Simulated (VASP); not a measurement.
# Sc (an interface model) in VASP: further runs

Runs on Sc (an interface model). Level: PBE. Tasks: relaxation of cell and atoms, single point.

All numbers are computed with VASP 6.6.1; they aren't measurements. Logs are shortened: lines on timing, memory, paths and dates and some standing lists are left out, and cuts for length are marked.

### 1 The crystal as given

The cell holds a interface, 4 atoms: a = 3.319 Å, b = 3.319 Å, c = 10.331 Å, α = 90.00°, β = 90.00°, γ = 120.00°.

The cell was built by a generator and needn't be a form met in nature.

### 2 Relaxation of cell and atoms, PBE

INCAR

```
PREC     = Accurate       # precision mode
ENCUT    = 700            # plane-wave cutoff, eV
EDIFF    = 1E-6           # SCF threshold, eV
ISMEAR   = 1              # smearing method
SIGMA    = 0.1            # smearing width, eV
LREAL    = False          # projectors in reciprocal space
LASPH    = True           # aspherical terms in the spheres
NELM     = 120            # most SCF steps
ALGO     = Normal         # electronic algorithm
ISIF     = 3              # what is computed and relaxed
LWAVE    = False          # write WAVECAR
LCHARG   = False          # write CHGCAR
GGA      = PE             # functional
IBRION   = 2              # ionic algorithm
NSW      = 90             # ionic steps
EDIFFG   = -0.01          # ionic threshold
LATTICE_CONSTRAINTS= .FALSE. .FALSE. .TRUE.
KPAR     = 2
```

KPOINTS

```
regular mesh
0
Gamma
  16 16 8
```

POSCAR

```
Sc
1.0
    3.3186409900      0.0000000000      0.0000000000
   -1.6593204900      2.8740274300      0.0000000000
    0.0000000000      0.0000000000     10.3314266800
Sc
4
Direct
    0.0000000000      0.0000000000      0.0000000000
    0.3333330000      0.6666670000      0.2500000000
    0.6666670000      0.3333330000      0.5000000000
    0.3333330000      0.6666670000      0.7500000000
```

Potentials or basis: VASP PAW PBE potentials, release 64 (Sc_sv).

The run is started by

```console
> cat potpaw_PBE.64/Sc_sv/POTCAR > POTCAR
> mpirun -np 2 vasp_std > vasp.out
```

OUTCAR:

```text
PREC = Accurate
   ENCUT = 700
   EDIFF = 1E-6
   ISMEAR = 1
   LREAL = False
   LASPH = True
   NELM = 120
   ISIF = 3
   GGA = PE
   IBRION = 2
   NSW = 90
   EDIFFG = -0.01

 ion  position               nearest neighbor table
   1  0.000  0.000  0.000-   2 3.22   4 3.22   2 3.22   4 3.22   2 3.22   4 3.22
   2  0.333  0.667  0.250-   1 3.22   3 3.22   3 3.22   1 3.22   1 3.22   3 3.22
   3  0.667  0.333  0.500-   2 3.22   4 3.22   2 3.22   4 3.22   2 3.22   4 3.22
   4  0.333  0.667  0.750-   1 3.22   3 3.22   3 3.22   1 3.22   1 3.22   3 3.22

  LATTYP: Found a hexagonal cell.
 ALAT       =     3.3186409900
 C/A-ratio  =     3.1131498439

  Lattice vectors:

 A1 = (   3.3186409900,   0.0000000000,   0.0000000000)
 A2 = (  -1.6593204900,   2.8740274300,   0.0000000000)
 A3 = (   0.0000000000,   0.0000000000,  10.3314266800)

Analysis of symmetry for initial positions (statically):
=====================================================================
 Subroutine PRICEL returns:
 Original cell was already a primitive cell.

 Routine SETGRP: Setting up the symmetry group for a
 hexagonal supercell.

 Subroutine GETGRP returns: Found 24 space group operations
 (whereof 12 operations were pure point group operations)
 out of a pool of 24 trial point group operations.

The static configuration has the point symmetry D_3h.
 The point group associated with its full space group is D_6h.

Analysis of symmetry for dynamics (positions and initial velocities):
=====================================================================
 Subroutine PRICEL returns:
 Original cell was already a primitive cell.

 Routine SETGRP: Setting up the symmetry group for a
 hexagonal supercell.

 Subroutine GETGRP returns: Found 24 space group operations
 (whereof 12 operations were pure point group operations)
 out of a pool of 24 trial point group operations.

The dynamic configuration has the point symmetry D_3h.
 The point group associated with its full space group is D_6h.

 Subroutine INISYM returns: Found 24 space group operations
 (whereof 12 operations are pure point group operations),
 and found     1 'primitive' translations

----------------------------------------------------------------------------------------

                                     Primitive cell

  volume of cell :      98.5398

  direct lattice vectors                    reciprocal lattice vectors
     3.318640990  0.000000000  0.000000000     0.301328165  0.173971895  0.000000000
    -1.659320490  2.874027430  0.000000000     0.000000000  0.347943791  0.000000000
     0.000000000  0.000000000 10.331426680     0.000000000  0.000000000  0.096792053

  length of vectors
     3.318640990  3.318641011 10.331426680     0.347943793  0.347943791  0.096792053

  position of ions in fractional coordinates (direct lattice)
     0.000000000  0.000000000  0.000000000
     0.333333000  0.666667000  0.250000000
     0.666667000  0.333333000  0.500000000
     0.333333000  0.666667000  0.750000000

  ion indices of the primitive-cell ions
   primitive index   ion index
                 1           1
                 2           2
                 3           3
                 4           4

----------------------------------------------------------------------------------------

 KPOINTS: regular mesh

Automatic generation of k-mesh.
 Grid dimensions read from file:
 generate k-points for:   16   16    8

 Generating k-lattice:

  Cartesian coordinates                     Fractional coordinates (reciprocal lattice)
     0.018833010  0.010873243  0.000000000     0.062500000 -0.000000000  0.000000000
     0.000000000  0.021746487  0.000000000     0.000000000  0.062500000  0.000000000
     0.000000000  0.000000000  0.012099007     0.000000000  0.000000000  0.125000000

  Length of vectors
     0.021746487  0.021746487  0.012099007

  Shift w.r.t. Gamma in fractional coordinates (k-lattice)
     0.000000000  0.000000000  0.000000000

 Subroutine IBZKPT returns following result:
 ===========================================

 Found    150 irreducible k-points:

 Following reciprocal coordinates:
            Coordinates               Weight
  0.000000  0.000000  0.000000      1.000000
  0.062500  0.000000  0.000000      6.000000
  0.125000  0.000000  0.000000      6.000000
  0.187500  0.000000  0.000000      6.000000
  0.250000  0.000000  0.000000      6.000000
  0.312500  0.000000  0.000000      6.000000
[... 16 lines left out ...]
  0.187500  0.187500  0.000000      6.000000
  0.250000  0.187500  0.000000     12.000000
 [... further k-points ...]
   k-points           NKPTS =    150   k-points in BZ     NKDIM =    150   number of bands    NBANDS=     26
   number of dos      NEDOS =    301   number of ions     NIONS =      4
   total plane-waves  NPLWV =  81000
   dimension x,y,z NGX =    30 NGY =   30 NGZ =   90
   dimension x,y,z NGXF=    60 NGYF=   60 NGZF=  180
   ions per type =               4
   NGX,Y,Z   is equivalent  to a cutoff of  15.03, 15.03, 14.48 a.u.
   NGXF,Y,Z  is equivalent  to a cutoff of  30.06, 30.06, 28.96 a.u.
 SYSTEM =  unknown system
   PREC   = accura    normal or accurate (medium, high low for compatibility)
   ISTART =      0    job   : 0-new  1-cont  2-samecut
   ICHARG =      2    charge: 1-file 2-atom 10-const
   ISPIN  =      1    spin polarized calculation?
   LNONCOLLINEAR =      F non collinear calculations
   LSORBIT =      F    spin-orbit coupling
   LASPH  =      T    aspherical Exc in radial PAW
   ENCUT  =  700.0 eV  51.45 Ry    7.17 a.u.   7.16  7.16 22.29*2*pi/ulx,y,z
   NELM   =    120;   NELMIN=  2; NELMDL= -5     # of ELM steps
   EDIFF  = 0.1E-05   stopping-criterion for ELM
   LREAL  =      F    real-space projection
   EDIFFG = -.1E-01   stopping-criterion for IOM
   NSW    =     90    number of steps for IOM
   IBRION =      2    ionic relax: 0-MD 1-quasi-New 2-CG
   NFREE  =      1    steps in history (QN), initial steepest desc. (CG)
   ISIF   =      3    stress and relaxation
   ISYM   =      2    0-nonsym 1-usesym 2-fastsym
   POTIM  = 0.5000    time-step for ionic-motion
   TEBEG  =    0.0;   TEEND  =   0.0 temperature during run
   PSTRESS=    0.0 pullay stress
   NELECT =      44.0000    total number of electrons
   NUPDOWN=      -1.0000    fix difference up-down
   EMIN   =  10.00;   EMAX   =-10.00  energy-range for DOS
   EFERMI =   0.00;   METHOD = LEGACY
   ISMEAR =     1;   SIGMA  =   0.10  broadening in eV -4-tet -1-fermi 0-gaus
   EFERMI_NEDOS =   21; number of points for ismear=-14 and -15
   IALGO  =     38    algorithm
   IMIX   =      4    mixing-type and parameters
     AMIX     =   0.40;   BMIX     =  1.00
     AMIX_MAG =   1.60;   BMIX_MAG =  1.00
  volume/ion in A,a.u.               =      24.63       166.24
  Fermi-wavevector in a.u.,A,eV,Ry     =   1.251282  2.364580 21.302735  1.565707
  Thomas-Fermi vector in A             =   2.385237
   LORBIT       =      0    0 simple, 1 ext, 2 COOP (PROOUT), +10 PAW based schemes
   GGA     = PE    functional components
   LHFCALC =     F    Hartree Fock is set to
   AEXX    =    0.0000 exact exchange contribution
   IVDW    =     0    specifies the selected vdW correction
   LEPSILON=     F    determine dielectric tensor
   LRPA    =     F    only Hartree local field effects (RPA)
 conjugate gradient relaxation of ions
 non-spin polarized calculation
 Methfessel and Paxton  Order N= 1 SIGMA  =   0.10
  energy-cutoff  :      700.00
  volume of cell :       98.54
 maximum number of plane-waves:      4176
 NGX is ok and might be reduce to    30
   NGX = 15   NGY = 15   NGZ = 45

--------------------------------------- Ionic step        1  -------------------------------------------

 number of electron      43.9999994 magnetization

 Free energy of the ion-electron system (eV)
  ---------------------------------------------------
  ext. energy  EPLUGINS =         0.00000000
  ---------------------------------------------------
  free energy    TOTEN  =       -24.89640339 eV

  energy without entropy =      -24.89652722  energy(sigma->0) =      -24.89644466

------------------------ aborting loop because EDIFF is reached ----------------------------------------

  FORCE on cell =-STRESS in cart. coord.  units (eV):
  Direction    XX          YY          ZZ          XY          YZ          ZX
  --------------------------------------------------------------------------------------
  -------------------------------------------------------------------------------------
  Total       -0.3187388     -0.3187388      0.6870760     -0.0000000      0.0000000      0.0000000
  in kB       -5.1824375     -5.1824376     11.1713035     -0.0000000      0.0000000      0.0000000
  external PRESSURE =       0.2688094 kB  Pullay stress =       0.0000000 kB
[... 61 lines left out ...]
  energy  without entropy=      -24.9000302440  energy(sigma->0) =      -24.89996250

--------------------------------------- Ionic step        3  -------------------------------------------

 number of electron      43.9999994 magnetization

 Free energy of the ion-electron system (eV)
  ---------------------------------------------------
  ext. energy  EPLUGINS =         0.00000000
  ---------------------------------------------------
  free energy    TOTEN  =       -24.90015887 eV

  energy without entropy =      -24.90017035  energy(sigma->0) =      -24.90016270

 E-fermi :   3.6488     XC(G=0):  -9.8349

 val. band max:        3.6484545187   @ k =   0.3125   0.1875   0.2500
 cond. band min:       3.6490762789   @ k =   0.1875   0.0000   0.2500
 fundamental gap:      0.0006217601
 Fermi energy:         3.6487843094

 k-point     1 :       0.0000    0.0000    0.0000
  band No.  band energies     occupation
      1     -45.8132      2.00000
      2     -45.7892      2.00000
      3     -45.7692      2.00000
      4     -45.7450      2.00000
      5     -24.6323      2.00000
      6     -24.4516      2.00000
[... 685 lines left out ...]
     25       4.2391     -0.00000
     26       4.3462     -0.00000

 [... further k-points ...]

------------------------ aborting loop because EDIFF is reached ----------------------------------------

  FORCE on cell =-STRESS in cart. coord.  units (eV):
  Direction    XX          YY          ZZ          XY          YZ          ZX
  --------------------------------------------------------------------------------------
  -------------------------------------------------------------------------------------
  Total       -0.5200646     -0.5200646      0.0020507     -0.0000000     -0.0000000      0.0000000
  in kB       -8.3636858     -8.3636860      0.0329788     -0.0000000     -0.0000000      0.0000000
  external PRESSURE =      -5.5647976 kB  Pullay stress =       0.0000000 kB
[... 19 lines left out ...]
  FREE ENERGIE OF THE ION-ELECTRON SYSTEM (eV)
  ---------------------------------------------------
  free  energy   TOTEN  =       -24.9001588738 eV

  energy  without entropy=      -24.9001703534  energy(sigma->0) =      -24.90016270

 reached required accuracy - stopping structural energy minimisation
```

Run time: 7.3 min. Hardware: 2 MPI ranks of Intel Xeon Platinum 8488C (Sapphire Rapids), shared host; peak memory 0.59 GiB.

What came out:

* Free energy: -24.9002 eV
* Relaxed volume: 24.91 Å³/atom
* Relaxed cell: a = 3.319 Å, b = 3.319 Å, c = 10.445 Å, α = 90.00°, β = 90.00°, γ = 120.00°
* Space group after relaxing (to 0.05 Å): P6_3/mmc (No. 194)
* Energy gained by relaxing: 0.9 meV/atom
* Ionic steps: 3
* Pressure after relaxing: -0.6 GPa
* Band gap on the k mesh: none (metal or under the smearing width)

Stress tensor (GPa, compression positive):
```
-0.84  0.00  0.00
 0.00 -0.84  0.00
 0.00  0.00  0.00
```

Step by step:
```csv
step,energy change (eV),largest force (eV/Å),pressure (GPa),volume (Å³)
1,0.0000,0.0000,0.03,98.54
2,-0.0035,0.0000,-0.42,99.36
3,-0.0038,0.0000,-0.56,99.63
```

Final structure:
```xyz
4
Lattice="3.3186 0.0000 0.0000 -1.6593 2.8740 0.0000 0.0000 0.0000 10.4453" Properties=species:S:1:pos:R:3 pbc="T T T"
Sc    0.0000    0.0000    0.0000
Sc    0.0000    1.9160    2.6113
Sc    1.6593    0.9580    5.2226
Sc    0.0000    1.9160    7.8339
```

### 3 Single point, PBE

This run uses another cell than the first one, of 24.91 Å³/atom, 1.011 times its volume.

INCAR

```
SYSTEM = Sc
ALGO = Normal ; EDIFF = 1E-6
ENCUT = 700 ; GGA = PE
ISIF = 2 ; ISMEAR = 1
KPAR = 2 ; LASPH = .TRUE.
LCHARG = .FALSE. ; LREAL = .FALSE.
LWAVE = .FALSE. ; NELM = 60
PREC = Accurate ; SIGMA = 0.1
```

KPOINTS

```
k-points
0
G
  16 16 8
  0 0 0
```

POSCAR

```
Sc                                      
1.0
    3.3186409900      0.0000000000      0.0000000000
   -1.6593204900      2.8740274300      0.0000000000
    0.0000000000      0.0000000000     10.4452525678
  Sc            
     4
Direct
     0.0000000000000000    0.0000000000000000    0.0000000000000000
     0.3333330000000032    0.6666669999999968    0.2500000000000000
     0.6666669999999968    0.3333330000000032    0.5000000000000000
     0.3333330000000032    0.6666669999999968    0.7500000000000000
```

Potentials or basis: VASP PAW PBE potentials, release 64 (Sc_sv).

The run is started by

```console
> cat potpaw_PBE.64/Sc_sv/POTCAR > POTCAR
> mpirun -np 2 vasp_std > vasp.out
```

OUTCAR:

```text
SYSTEM = Sc
   EDIFF = 1E-6
   ENCUT = 700
   GGA = PE
   ISIF = 2
   ISMEAR = 1
   LASPH = .TRUE.
   LREAL = .FALSE.
   NELM = 60
   PREC = Accurate

 ion  position               nearest neighbor table
   1  0.000  0.000  0.000-   2 3.24   4 3.24   2 3.24   4 3.24   2 3.24   4 3.24
   2  0.333  0.667  0.250-   1 3.24   3 3.24   3 3.24   1 3.24   1 3.24   3 3.24
   3  0.667  0.333  0.500-   2 3.24   4 3.24   2 3.24   4 3.24   2 3.24   4 3.24
   4  0.333  0.667  0.750-   1 3.24   3 3.24   3 3.24   1 3.24   1 3.24   3 3.24

  LATTYP: Found a hexagonal cell.
 ALAT       =     3.3186409900
 C/A-ratio  =     3.1474487898

  Lattice vectors:

 A1 = (   3.3186409900,   0.0000000000,   0.0000000000)
 A2 = (  -1.6593204900,   2.8740274300,   0.0000000000)
 A3 = (   0.0000000000,   0.0000000000,  10.4452525678)

Analysis of symmetry for initial positions (statically):
=====================================================================
 Subroutine PRICEL returns:
 Original cell was already a primitive cell.

 Routine SETGRP: Setting up the symmetry group for a
[... 174 lines left out ...]
  energy without entropy =      -24.90029035  energy(sigma->0) =      -24.90028230

 E-fermi :   3.6487     XC(G=0):  -9.8349

 val. band max:        3.6484060374   @ k =   0.3125   0.1875   0.2500
 cond. band min:       3.6490202131   @ k =   0.1875   0.0000   0.2500
 fundamental gap:      0.0006141757
 Fermi energy:         3.6487306772

 k-point     1 :       0.0000    0.0000    0.0000
  band No.  band energies     occupation
      1     -45.8134      2.00000
      2     -45.7893      2.00000
      3     -45.7694      2.00000
      4     -45.7451      2.00000
      5     -24.6325      2.00000
      6     -24.4518      2.00000
[... 685 lines left out ...]
     25       4.2391     -0.00000
     26       4.3463     -0.00000

 [... further k-points ...]

------------------------ aborting loop because EDIFF is reached ----------------------------------------

  FORCE on cell =-STRESS in cart. coord.  units (eV):
  Direction    XX          YY          ZZ          XY          YZ          ZX
  --------------------------------------------------------------------------------------
  -------------------------------------------------------------------------------------
  Total       -0.5228499     -0.5228499     -0.0009810     -0.0000000      0.0000000      0.0000000
  in kB       -8.4084797     -8.4084798     -0.0157759     -0.0000000      0.0000000      0.0000000
  external PRESSURE =      -5.6109118 kB  Pullay stress =       0.0000000 kB

 VOLUME and BASIS-vectors are now :
 -----------------------------------------------------------------------------
  energy-cutoff  :      700.00
  volume of cell :       99.63
      direct lattice vectors                 reciprocal lattice vectors
     3.318640990  0.000000000  0.000000000     0.301328165  0.173971895  0.000000000
    -1.659320490  2.874027430  0.000000000     0.000000000  0.347943791  0.000000000
     0.000000000  0.000000000 10.445252568     0.000000000  0.000000000  0.095737273

 POSITION                                       TOTAL-FORCE (eV/Angst)
 -----------------------------------------------------------------------------------
      0.00000      0.00000      0.00000        -0.000000      0.000000     -0.000000
     -0.00000      1.91602      2.61131         0.000000      0.000000     -0.000000
      1.65932      0.95801      5.22263         0.000000     -0.000000     -0.000000
     -0.00000      1.91602      7.83394        -0.000000     -0.000000      0.000000
 -----------------------------------------------------------------------------------
    total drift:                                0.001854     -0.001070      0.000000

  FREE ENERGIE OF THE ION-ELECTRON SYSTEM (eV)
  ---------------------------------------------------
  free  energy   TOTEN  =       -24.9002782741 eV

  energy  without entropy=      -24.9002903473  energy(sigma->0) =      -24.90028230
```

OSZICAR:

```text
N       E                     dE             d eps       ncg     rms          rms(c)
DAV:   1     0.970033021623E+03    0.97003E+03   -0.22870E+04  7800   0.222E+03
DAV:   2     0.558567471000E+02   -0.91418E+03   -0.90664E+03 11552   0.827E+02
DAV:   3    -0.239826543216E+02   -0.79839E+02   -0.78523E+02 12962   0.325E+02
DAV:   4    -0.275925194324E+02   -0.36099E+01   -0.34387E+01 13062   0.604E+01
DAV:   5    -0.277338571595E+02   -0.14134E+00   -0.13713E+00 13160   0.110E+01    0.106E+01
DAV:   6    -0.252255652633E+02    0.25083E+01   -0.60269E+00  9528   0.259E+01    0.315E+00
DAV:   7    -0.249339379776E+02    0.29163E+00   -0.14738E+00 10644   0.121E+01    0.134E+00
DAV:   8    -0.249196560878E+02    0.14282E-01   -0.30959E-01 10790   0.495E+00    0.965E-01
DAV:   9    -0.249012288162E+02    0.18427E-01   -0.10350E-01 11120   0.307E+00    0.242E-01
DAV:  10    -0.249002613713E+02    0.96744E-03   -0.12886E-02 11218   0.124E+00    0.568E-02
DAV:  11    -0.249002870998E+02   -0.25729E-04   -0.68061E-04 13128   0.249E-01    0.263E-02
DAV:  12    -0.249002796901E+02    0.74097E-05   -0.17192E-04 11272   0.151E-01    0.788E-03
DAV:  13    -0.249002779666E+02    0.17235E-05   -0.18266E-05  9152   0.508E-02    0.338E-03
DAV:  14    -0.249002782741E+02   -0.30756E-06   -0.27336E-06  7024   0.227E-02
   1 F= -.24900278E+02 E0= -.24900282E+02  d E =0.120731E-04
```

Run time: 3.5 min. Hardware: 2 MPI ranks of Intel Xeon Platinum 8488C (Sapphire Rapids), shared host; peak memory 0.58 GiB.

What came out:

```yaml
Free_energy: -24.9003 eV
Pressure: -0.6 GPa
Band_gap_on_the_k_mesh: none (metal or under the smearing width)
```
